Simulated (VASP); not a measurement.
# AlN: convergence, change of the density on joining parts

AlN, P6_3mc (no. 186), 4 atoms in the cell. PBEsol, change of the density when parts are joined; PAW potentials Al, N (PBE set). VASP 6.6.1.

Wanted: electrons moved within 0.01 per cell; change half way within 0.002 e/Å³.

Parts: the Al atoms and the rest.

The series start from Cutoff ENCUT (eV): 500; k mesh: 8 × 8 × 4; PREC: Accurate. Each series keeps the choices made before it, and each single choice may use up half of a tolerance. Times cover all steps of a run.

## Cutoff ENCUT (eV)

| Cutoff ENCUT (eV) | Electrons moved (per cell) | Change half way, largest deviation (e/Å³) | Time (s) |
|---|---|---|---|
| 300 | 1.380 | 0.0049 | 5.8 |
| 400 | 1.385 | 0.0028 | 7.9 |
| 500 | 1.384 | 0.0009 | 12 |
| 700 (reference) | 1.384 | 0.0000 | 20 |

Chosen: 500, the loosest value from which every tighter one stays within half of the tolerance.

## k mesh

| k mesh | Electrons moved (per cell) | Change half way, largest deviation (e/Å³) | Time (s) |
|---|---|---|---|
| 4 × 4 × 2 | 1.395 | 0.0068 | 7.4 |
| 6 × 6 × 3 | 1.376 | 0.0016 | 9.0 |
| 8 × 8 × 4 | 1.384 | 0.0022 | 12 |
| 10 × 10 × 6 | 1.374 | 0.0011 | 17 |
| 14 × 14 × 8 (reference) | 1.377 | 0.0000 | 24 |

Chosen: 14 × 14 × 8; the next looser run is off by more than half of the tolerance, so convergence isn't shown beyond this value.

## PREC

| PREC | Electrons moved (per cell) | Change half way, largest deviation (e/Å³) | Time (s) |
|---|---|---|---|
| Accurate | 1.377 | 0.0000 | 24 |
| Normal | 1.377 | 0.0001 | 18 |
| Single | 1.377 | 0.0001 | 19 |

Chosen: Accurate; no other choice that stays within half of the tolerance saves 30 % of the time.

## All choices together

| Input | Electrons moved (per cell) | Change half way, largest deviation (e/Å³) | Time (s) |
|---|---|---|---|
| program defaults but ENCUT = 400, k points 0.5 per Å apart (naive) | 1.381 | 0.0041 | 3.9 |
| chosen settings | 1.377 | 0.0008 | 24 |
| reference settings throughout | 1.377 | 0.0000 | 49 |

The chosen settings stay within the tolerance of the reference run, but the reference itself isn't shown to be converged in: k mesh.

Values of the reference run: Change half way: 0.189, 0.00681, -0.05546 e/Å³.

## The input

INCAR.step1:
```
SYSTEM = AlN
ALGO = Normal ; EDIFF = 1E-6
ENCUT = 500 ; GGA = PS
ISMEAR = 0 ; KPAR = 4
LASPH = .True. ; LCHARG = .True.
LREAL = .False. ; LWAVE = .False.
NBANDS = 16 ; NELM = 120
PREC = Accurate ; SIGMA = 0.02
```

INCAR.step2, as INCAR.step1 but for:
```
- NBANDS = 16
- SIGMA = 0.02
+ SIGMA = 0.05
```

KPOINTS:
```
Automatic mesh
0
Gamma
  14 14 8
  0 0 0
```

POSCAR.step1:
```
AlN
1.0
    3.1130000000      0.0000000000      0.0000000000
   -1.5565000000      2.6959370820      0.0000000000
    0.0000000000      0.0000000000      4.9810000000
Al N
2 2
Direct
    0.6666666667      0.3333333333      0.5000000000
    0.3333333333      0.6666666667      0.0000000000
    0.6666666667      0.3333333333      0.8800000000
    0.3333333333      0.6666666667      0.3800000000
```

POSCAR.step2:
```
Al
1.0
    3.1130000000      0.0000000000      0.0000000000
   -1.5565000000      2.6959370820      0.0000000000
    0.0000000000      0.0000000000      4.9810000000
Al
2
Direct
    0.6666666667      0.3333333333      0.5000000000
    0.3333333333      0.6666666667      0.0000000000
```

POSCAR.step3:
```
N
1.0
    3.1130000000      0.0000000000      0.0000000000
   -1.5565000000      2.6959370820      0.0000000000
    0.0000000000      0.0000000000      4.9810000000
N
2
Direct
    0.6666666667      0.3333333333      0.8800000000
    0.3333333333      0.6666666667      0.3800000000
```

Commands (each step's output is kept before the next begins):
```
cat potpaw_PBE.64/Al/POTCAR potpaw_PBE.64/N/POTCAR > POTCAR
cp INCAR.step1 INCAR
cp POSCAR.step1 POSCAR
mpirun -np 4 vasp_std > vasp.out
cat potpaw_PBE.64/Al/POTCAR > POTCAR
rm WAVECAR CHGCAR CHG
cp INCAR.step2 INCAR
cp POSCAR.step2 POSCAR
mpirun -np 4 vasp_std > vasp.out
cat potpaw_PBE.64/N/POTCAR > POTCAR
rm WAVECAR CHGCAR CHG
cp POSCAR.step3 POSCAR
mpirun -np 4 vasp_std > vasp.out
```

Limits: the parts are computed at the places that they have in the crystal, without relaxing.

The chosen input took VASP 6.6.1 24 s on 4 cores (Intel Xeon Platinum 8488C (Sapphire Rapids)), a shared host.

## An input that fails: ENCUT = 300 for the parts alone (steps 2 and 3), whose density grids then differ from the whole's

It ends without the result that was asked for.

Changes against the starting input:
```
(steps 2 and 3)
- ENCUT = 500
+ ENCUT = 300
```
